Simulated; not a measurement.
Free-standing sheet of LaSBr, relaxed with PBE+D3(BJ):

```
La S Br
1.0
     4.36969    0.00000    0.00000
    -2.18485    3.78426    0.00000
     0.00000    0.00000   32.00000
La S Br
1 1 1
Cartesian
  0.0000 0.0000 16.2352
  0.0000 2.5228 17.3729
  2.1848 1.2614 14.3919
```

All runs: unnamed code, plane waves and PAW. First level: PBE+D3(BJ), scalar-relativistic. Settings: cutoff 420 eV, Γ-centred mesh 6×6×1 on the computed 3-atom cell, Gaussian smearing of 0.02 eV; no spin polarisation. No periodic images along c.

- Band gap on the sampled k points: 3.50 eV
- Least direct gap: 3.56 eV
- Ionisation potential from the Kohn-Sham band edge: 7.08 eV (top face), 6.70 eV (bottom face)
- Electron affinity from the Kohn-Sham band edge: 3.57 eV (top face), 3.19 eV (bottom face)

Task: What does PBE+D3(BJ) with spin-orbit coupling give at the same atoms (6×6×1 mesh, 420 eV)?

Result: Band gap on the sampled k points 3.49 eV; least direct gap 3.54 eV; ionisation potential from the Kohn-Sham band edge 7.07 eV (top face), 6.68 eV (bottom face); electron affinity from the Kohn-Sham band edge 3.58 eV (top face), 3.19 eV (bottom face).

Empty f levels come out too low without a Hubbard U and can form the conduction band's edge or flat bands above it. The sheet is a generated trial structure of the 1T type, which may not exist.

Wall-clock times with 3 atoms in the input: PBE+D3(BJ) single point, 33 s; PBE+D3(BJ) single point with spin-orbit coupling, 99 s. They ran on 2 threads of Arm Neoverse V1. Launch command: `dft run input.yaml --threads 2 --pin off --max-ram 4096MiB --backend cpu --events-out ev --progress --plain --runs-dir out`. Each time covers all that its run computed. The hosts were shared, so the times are rough. The program was a development build.
